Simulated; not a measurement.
**CeTe2 (UAs2 type): a single-point run**

Wanted: a converged single-point run for CeTe2 (UAs2 type), and a check of what comes out. The structure is shown as the input types it.

Computed with an electronic-structure code (DFT PBE, scalar-relativistic, plane waves, PAW, unless a step's input says otherwise).

1 further run of the same task is left out (it didn't finish). Runs told in other sessions of the task aren't counted.

## 1. The starting structure

Symmetry: P4/nmm, No. 129, tetragonal system. The conventional cell has a = 3.176 Å, b = 3.176 Å, c = 6.236 Å, α = 90.00°, β = 90.00°, γ = 90.00°. Ce (site symmetry 4mm) has 9 Te at 2.29 to 2.33 Å in its first shell of neighbours. Te (site symmetry 4mm) is surrounded by 5 Ce at 2.29 to 2.33 Å. Around Te (site symmetry -4m2) lie 4 Te at 2.25 Å and 4 Ce at 2.30 Å.

As a file:

```cif
data_structure
_symmetry_space_group_name_H-M 'P4/nmm:1'
_symmetry_Int_Tables_number 129
_cell_length_a 3.1757
_cell_length_b 3.1757
_cell_length_c 6.2355
_cell_angle_alpha 90.000
_cell_angle_beta 90.000
_cell_angle_gamma 90.000
_cell_volume 62.89
loop_
_atom_site_label
_atom_site_type_symbol
_atom_site_symmetry_multiplicity
_atom_site_Wyckoff_symbol
_atom_site_fract_x
_atom_site_fract_y
_atom_site_fract_z
_atom_site_occupancy
Ce1 Ce 2 c 0.50000 0.00000 0.26781 1
Te1 Te 2 c 0.50000 0.00000 0.63455 1
Te2 Te 2 a 0.00000 0.00000 0.00000 1
```

## 2. The run

Input file input.yaml:

```yaml
crystal:
  lattice:
    - [3.17571205, 0.0, 0.0]
    - [0.0, 3.17571205, 0.0]
    - [0.0, 0.0, 6.23550338]
  atoms:
    - { symbol: Ce, position: [0.5, 0.0, 0.2678110575] }
    - { symbol: Ce, position: [0.0, 0.5, 0.7321889425] }
    - { symbol: Te, position: [0.5, 0.0, 0.6345535216] }
    - { symbol: Te, position: [0.0, 0.5, 0.3654464784] }
    - { symbol: Te, position: [0.0, 0.0, 0.0] }
    - { symbol: Te, position: [0.5, 0.5, 0.0] }
basis:
  ecutwfc: 420
  ecutrho_ratio: 4
kpoints:
  mp_grid: { grid: [6, 6, 4] }
hamiltonian:
  xc: pbe
scf:
  occupations: { method: gaussian, width: 0.05 }
  max_iter: 100
output:
  forces: true
  stress: true
```

Started as:

```sh
dft run input.yaml --threads 4 --pin off --max-ram 7168MiB --backend cpu --events-out ev --progress --plain --runs-dir out
```

**Question.** How will this run end, and is anything wrong with its input?

The program finished normally. It gives a pressure of 560 GPa and a largest force of 8.5 eV/Å, which is large; a structure far from rest gives such values too, whatever the setting.

All distances are much too short, so cores begin to overlap. The shortest distance in the input is 2.25 Å, between atoms 5 (Te) and 6 (Te).

Fix: restore the intended size.

Run time: one of the runs behind this, the PBE single point (6 atoms in its input), took 46 s of wall time on 4 threads of Arm Neoverse V1, with a peak memory of 1.3 GiB. The host was shared with other jobs. The program was a development build.
